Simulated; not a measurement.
An input (plane waves, PAW) for ThP (zincblende structure) that has something wrong with it:

```yaml
crystal:
  lattice:
    - [0.0, 6.08273384, 6.08273384]
    - [6.08273384, 0.0, 6.08273384]
    - [6.08273384, 6.08273384, 0.0]
  atoms:
    - { symbol: Th, position: [0.0, 0.0, 0.0] }
    - { symbol: P, position: [0.25, 0.25, 0.25] }
basis:
  ecutwfc: 420
  ecutrho_ratio: 4
kpoints:
  mp_grid: { grid: [10, 10, 10] }
hamiltonian:
  xc: pbe
scf:
  occupations: { method: gaussian, width: 0.05 }
  max_iter: 60
output:
  forces: true
  stress: true
```

Launched as:
```sh
dft run input.yaml --threads 2 --pin off --max-ram 3072MiB --backend cpu --events-out ev --progress --plain --runs-dir out
```

**Question.** What is wrong with it?

**Answer.** A lattice typed in bohr. Against the sound input: crystal.lattice: changed (the cap on iterations is only a precaution).

What the program printed:

SCF trace (energy estimate counted from the last row):
```
iteration   ΔE (eV)  density residual (eV)
        1    -1.015                 1.57e1
        2   -13.408                 2.53e2
        3    -0.428                 9.44e0
        4    -0.020                 4.40e0
        5    -0.225                 6.19e0
        6    -0.260                 6.52e0
        7    -0.154                 4.03e0
        8    -0.035                8.28e-1
        9    -0.011                4.25e-1
       10    -0.014                9.18e-1
       11  -9.7e-04                1.19e-1
        …         …                      …
       15  -4.0e-04                1.43e-2
       16   3.5e-05                4.06e-4
       17     0.000                5.52e-7
       18     0.000                1.46e-7
```

```
SCF 1 converged in 18 iterations: F = -13979.098201 eV  dr2 = 1.46e-7
SCF converged after 18 iterations
Free energy (F): -13979.098201 eV
E sigma→0 (E₀):  -13979.079006 eV
Entropy (-TS):   -0.038390 eV (-19.195 meV/atom)
Fermi energy:    -1.938755 eV
--- Forces (eV/Å), atoms counted from 1 ---
  atom   1  Th     0.00000000     0.00000000     0.00000000
  atom   2  P      0.00000000     0.00000000     0.00000000
--- Stress (GPa, compression-positive) ---
       -1.107917       0.000000       0.000000
        0.000000      -1.107917       0.000000
        0.000000       0.000000      -1.107917
  P = ⅓ Tr σ = -1.1079 GPa (-11.079 kbar)
```

The run converged all the same, so nothing but a comparison shows the fault. Its energy lies 5888 meV/atom from the sound one. Run time: 25 s on 2 threads of Arm Neoverse V1, with other jobs on the host, peak memory 0.77 GiB. The run before the change (PBE, 420 eV, 10×10×10 mesh) gave:

| run | P (GPa) | gap on the mesh (eV) | cell moment (μB) | largest force component (eV/Å) |
| --- | --- | --- | --- | --- |
| sound | 0.0 | metal | – | 0.000 |
| spoiled | -1.1 | metal | – | 0.000 |

This is a trial structure; measured cells of the compound in the Crystallography Open Database are in space group Fm-3m (rock salt).

Of that run: The cell is a metal with an odd number of electrons, and spin polarisation wasn't tried.
